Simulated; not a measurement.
Ga started on a Zn site and a P vacancy, 4.36 Å apart on the ideal sites in chalcopyrite ZnSiP2, 63 atoms, charge 0

Method: DFT, PBEsol, PAW, plane waves.

Command:

```sh
dft run in.yaml --threads 8 --pin off --max-ram 118750MiB --runs-dir r --events-out ev --progress --plain --backend cuda --devices 0,
```

The input less its lattice and atoms:

```yaml
crystal:
  symmetry: { detect: false }
kpoints:
  mp_grid: { grid: [1, 1, 1], shift: [0.25, 0.25, 0.25] }
hamiltonian:
  xc: pbesol
scf:
  occupations: { method: fermi_dirac, width: 0.01 }
relax:
  f_tol: 0.03
  max_steps: 80
  escape_saddle: false
  adjacent_minimum: "off"
output:
  forces: true
  eigenvalues: true
  populations: true
```

Start:

```
Zn Ga Si P
1.0
    10.70463   -0.00005   -0.00001
    -0.00005   10.70463   -0.00001
    -0.00001   -0.00001   10.44518
Zn Ga Si P
15 1 16 31
Direct
  0.99945 0.99939 0.99570
  0.99868 0.50285 0.99907
  0.49586 0.00012 0.99922
  0.50026 0.50209 0.99889
  0.00148 0.25201 0.24800
  0.00122 0.75208 0.25363
  0.50000 0.75124 0.25209
  0.24969 0.00050 0.75084
  0.24738 0.50076 0.74979
  0.74815 0.99948 0.74673
  0.75282 0.50198 0.75054
  0.25094 0.24872 0.49641
  0.24885 0.75020 0.50099
  0.75114 0.25279 0.50179
  0.75045 0.75010 0.49855
  0.49859 0.24940 0.24954
  0.99763 0.99975 0.50030
  0.00314 0.50080 0.50125
  0.50368 0.99915 0.50054
  0.49846 0.49766 0.49983
  0.24876 0.00063 0.24848
  0.24852 0.50206 0.25037
  0.74844 0.99732 0.25211
  0.75040 0.50217 0.24947
  0.24941 0.25004 0.00299
  0.24634 0.75008 0.99630
  0.74846 0.24879 0.00014
  0.75200 0.74837 0.00094
  0.99890 0.24808 0.74990
  0.00339 0.74940 0.74909
  0.50209 0.25487 0.75050
  0.49681 0.74932 0.74884
  0.13176 0.62647 0.12795
  0.63408 0.12495 0.12596
  0.63299 0.62287 0.12756
  0.11563 0.12737 0.62295
  0.11796 0.62278 0.62340
  0.61684 0.12397 0.62574
  0.61872 0.62441 0.62296
  0.36909 0.37363 0.12398
  0.36899 0.87560 0.12809
  0.87064 0.37140 0.12562
  0.86851 0.87983 0.12401
  0.37667 0.11846 0.37462
  0.37429 0.62272 0.37350
  0.87516 0.11768 0.37577
  0.87324 0.61863 0.37359
  0.12775 0.38470 0.37790
  0.12508 0.88214 0.37484
  0.62592 0.38812 0.37552
  0.62452 0.88444 0.37086
  0.12612 0.36644 0.87283
  0.12250 0.86997 0.87557
  0.62418 0.36586 0.87911
  0.62438 0.86685 0.87791
  0.38105 0.37407 0.62602
  0.38055 0.87492 0.62219
  0.88519 0.37516 0.62406
  0.88165 0.87408 0.62367
  0.37478 0.13235 0.87617
  0.37531 0.63334 0.87497
  0.87471 0.13005 0.87541
  0.87540 0.63395 0.87395
```

Steps:

```tsv
step	energy less the first (eV)	largest force component (eV/Å)
start	0.000	1.273
1	-0.957	0.819
2	-1.218	0.231
3	-1.247	0.107
4	-1.283	0.178
5	-1.305	0.162
6	-1.350	0.145
7	-1.377	0.180
8	-1.394	0.140
9	-1.410	0.071
10	-1.416	0.058
11	-1.420	0.043
12	-1.425	0.046
13	-1.428	0.104
14	-1.435	0.082
15	-1.442	0.040
16	-1.442	0.065
17	-1.444	0.030
```

A structure on the way, about -1.22 eV from the start:

```
Zn Ga Si P
1.0
    10.70463   -0.00005   -0.00001
    -0.00005   10.70463   -0.00001
    -0.00001   -0.00001   10.44518
Zn Ga Si P
15 1 16 31
Direct
  0.99890 0.99957 0.99618
  0.00259 0.50215 0.99617
  0.49088 0.99992 0.99965
  0.49752 0.49996 0.00137
  0.00244 0.24939 0.24934
  0.00463 0.75068 0.25547
  0.49846 0.74991 0.24918
  0.25420 0.00324 0.75176
  0.25227 0.50281 0.74567
  0.75188 0.00023 0.75355
  0.75117 0.50119 0.75099
  0.25275 0.24711 0.49996
  0.25280 0.74932 0.50338
  0.75366 0.24909 0.49756
  0.75100 0.74958 0.50098
  0.49171 0.24835 0.24837
  0.00414 0.99629 0.50132
  0.00145 0.49955 0.49962
  0.50357 0.00245 0.49989
  0.50064 0.49980 0.50013
  0.22371 0.01403 0.23765
  0.25348 0.49909 0.24856
  0.74984 0.00014 0.25140
  0.75364 0.49997 0.24724
  0.21722 0.23440 0.00569
  0.25552 0.75216 0.00397
  0.75023 0.25303 0.99911
  0.75194 0.75261 0.00048
  0.00346 0.25597 0.74973
  0.00115 0.75324 0.75087
  0.50014 0.24842 0.75174
  0.50171 0.75201 0.75064
  0.13405 0.62494 0.12491
  0.63055 0.12400 0.12269
  0.63450 0.62527 0.12387
  0.11796 0.12481 0.62611
  0.11711 0.62687 0.62490
  0.62244 0.12564 0.62609
  0.61836 0.62463 0.62508
  0.35694 0.36819 0.11461
  0.36214 0.87907 0.13297
  0.87251 0.37403 0.12173
  0.87054 0.87614 0.12843
  0.36914 0.10923 0.37186
  0.37592 0.61671 0.37560
  0.88056 0.11485 0.37210
  0.87528 0.61624 0.37567
  0.12916 0.38039 0.37382
  0.13029 0.87962 0.38155
  0.62569 0.38080 0.37212
  0.62563 0.88112 0.37499
  0.12785 0.37578 0.86813
  0.13019 0.86983 0.87731
  0.62449 0.36938 0.87478
  0.62406 0.87006 0.87779
  0.38444 0.37375 0.62415
  0.38459 0.87692 0.62518
  0.88161 0.37606 0.62369
  0.88144 0.87566 0.62637
  0.36951 0.13901 0.87950
  0.37554 0.63327 0.87417
  0.87842 0.13663 0.87688
  0.87539 0.63479 0.87482
```

End:

```
Zn Ga Si P
1.0
    10.70463   -0.00005   -0.00001
    -0.00005   10.70463   -0.00001
    -0.00001   -0.00001   10.44518
Zn Ga Si P
15 1 16 31
Direct
  0.08198 0.05749 0.02835
  0.00268 0.50252 0.99636
  0.49239 0.99830 0.99836
  0.49532 0.49279 0.00031
  0.98044 0.26310 0.26871
  0.99560 0.75308 0.24812
  0.49807 0.74862 0.24986
  0.25264 0.99751 0.74833
  0.25362 0.50392 0.74400
  0.75796 0.00375 0.76134
  0.75133 0.50100 0.75185
  0.25050 0.24640 0.50030
  0.25030 0.74624 0.50121
  0.74990 0.24700 0.49709
  0.75049 0.75133 0.50277
  0.49005 0.24487 0.24642
  0.00237 0.99606 0.50212
  0.99850 0.50345 0.50344
  0.49946 0.99926 0.49689
  0.49956 0.49915 0.49848
  0.22101 0.99972 0.23400
  0.24846 0.49723 0.24688
  0.74944 0.99372 0.24621
  0.74906 0.50176 0.24711
  0.22620 0.23409 0.98428
  0.25424 0.75044 0.00018
  0.75325 0.24809 0.99795
  0.75195 0.75353 0.00431
  0.99810 0.25254 0.75049
  0.00106 0.75916 0.75858
  0.50363 0.24920 0.74664
  0.50223 0.75044 0.75007
  0.13253 0.62601 0.12440
  0.63072 0.12242 0.12216
  0.62926 0.62374 0.12229
  0.11644 0.12436 0.62612
  0.11480 0.63009 0.62942
  0.62127 0.12134 0.62458
  0.61830 0.62307 0.62416
  0.35144 0.36198 0.11511
  0.36391 0.87565 0.12963
  0.86839 0.37692 0.12108
  0.87375 0.88457 0.11647
  0.36319 0.10857 0.36753
  0.37320 0.61407 0.37296
  0.87425 0.10940 0.37366
  0.87246 0.61763 0.37499
  0.12562 0.38350 0.37866
  0.12474 0.87590 0.37967
  0.62289 0.37903 0.37035
  0.62428 0.87981 0.37449
  0.12567 0.37610 0.86421
  0.12890 0.87745 0.88705
  0.62659 0.36610 0.87467
  0.62512 0.86877 0.87702
  0.38354 0.37328 0.62248
  0.38286 0.87252 0.62243
  0.87864 0.37435 0.62295
  0.88109 0.87683 0.62894
  0.37582 0.13407 0.86920
  0.37675 0.63111 0.87419
  0.89257 0.12930 0.89128
  0.87425 0.63567 0.87638
```

The calculation finished and met its thresholds.

Time: 24 s of wall time on one NVIDIA GB300 with 8 processor threads, on a host shared with other runs; peak host memory 2 GiB.

**Question.** How much energy did the relaxation gain, and which atom moved most?

**Answer.** 1.44 eV in 17 steps, from a start with small random displacements; atom 1 (Zn) moved 1.13 Å, the median atom 0.06 Å (drift of the whole cell removed).

The one k point has no symmetry partners, which can distort the end along one axis.
